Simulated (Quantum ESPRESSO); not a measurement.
A run of Quantum ESPRESSO 7.5 is set up as follows.

pw.in

```
&CONTROL
  calculation = 'scf'
  prefix = 'pwscf'
  outdir = './tmp'
  pseudo_dir = './pseudo'
  tprnfor = .true.
  tstress = .true.
  disk_io = 'low'
/
&SYSTEM
  ibrav = 0
  celldm(1) = 8
  nat = 4
  ntyp = 3
  ecutwfc = 52
  nbnd = 15
  input_dft = 'revpbe'
  occupations = 'smearing'
  smearing = 'fd'
  degauss = 0.00367493
/
&ELECTRONS
  conv_thr = 8d-10
  electron_maxstep = 120
  mixing_beta = 0.5
/
ATOMIC_SPECIES
Al    26.9815 13_Al_3_1.9_1.9_pbe_n_v1.0.upf
Si    28.0850 14_Si_4_1.9_1.9_pbe_n_v1.0.upf
Cl    35.4500 17_Cl_7_1.9_1.9_pbe_n_v1.0.upf
CELL_PARAMETERS alat
  0.8859422922805   0.0000000000000   0.0000000000000
 -0.4429711473213   0.7672485306145   0.0000000000000
  0.0000000000000   0.0000000000000   1.3942172840191
ATOMIC_POSITIONS crystal
Al     0.6652880000    0.3316290000    0.1866300000
Si     0.3305100000    0.6626780000    0.0709400000
Si     0.6657100000    0.3354600000    0.5661070000
Cl     0.0007320000    0.0039740000    0.7968350000
K_POINTS automatic
6 6 4 0 0 0
```

The input scf2.in:

```
&CONTROL
  calculation = 'scf'
  prefix = 'pwscf'
  outdir = './tmp'
  pseudo_dir = './pseudo'
  tprnfor = .true.
  tstress = .true.
  disk_io = 'low'
/
&SYSTEM
  ibrav = 0
  celldm(1) = 8
  nat = 4
  ntyp = 3
  ecutwfc = 52
  nbnd = 15
  input_dft = 'revpbe'
  occupations = 'smearing'
  smearing = 'fd'
  degauss = 0.00367493
/
&ELECTRONS
  conv_thr = 1d-11
  electron_maxstep = 120
  mixing_beta = 0.5
  startingpot = 'file'
  startingwfc = 'file'
/
ATOMIC_SPECIES
Al    26.9815 13_Al_3_1.9_1.9_pbe_n_v1.0.upf
Si    28.0850 14_Si_4_1.9_1.9_pbe_n_v1.0.upf
Cl    35.4500 17_Cl_7_1.9_1.9_pbe_n_v1.0.upf
CELL_PARAMETERS alat
  0.8859422922805   0.0000000000000   0.0000000000000
 -0.4429711473213   0.7672485306145   0.0000000000000
  0.0000000000000   0.0000000000000   1.3942172840191
ATOMIC_POSITIONS crystal
Al     0.6652880000    0.3316290000    0.1866300000
Si     0.3305100000    0.6626780000    0.0709400000
Si     0.6657100000    0.3354600000    0.5661070000
Cl     0.0007320000    0.0039740000    0.7968350000
K_POINTS automatic
6 6 4 0 0 0
```

Potentials or basis: SPMS 1.0 PBE.

Launch:

```bash
$ OMP_NUM_THREADS=1 pw.x -in pw.in > pw.out
$ OMP_NUM_THREADS=1 pw.x -in scf2.in > scf2.out
```

Question: Predict the largest force.

Answer: 1.889 eV/Å.

Question: Estimate the band gap on the k mesh.

Answer: None (metal or under the smearing width).

Question: Predict the pressure.

Answer: 20.9 GPa.

Forces in eV/Å, atoms in the order of the input:
```
Al  -0.011 -0.105 -0.415
Si   0.015  0.106  0.846
Si  -0.006  0.009  1.458
Cl   0.002 -0.009 -1.889
```

Caveat: the k mesh is coarse; the potentials were made for another functional, which shifts forces and pressure.

The revPBE single point behind this (4 atoms in its input) took 3.5 min on one thread of Intel Xeon at 2.5 GHz (Skylake/Cascade Lake). The host was shared with other jobs.
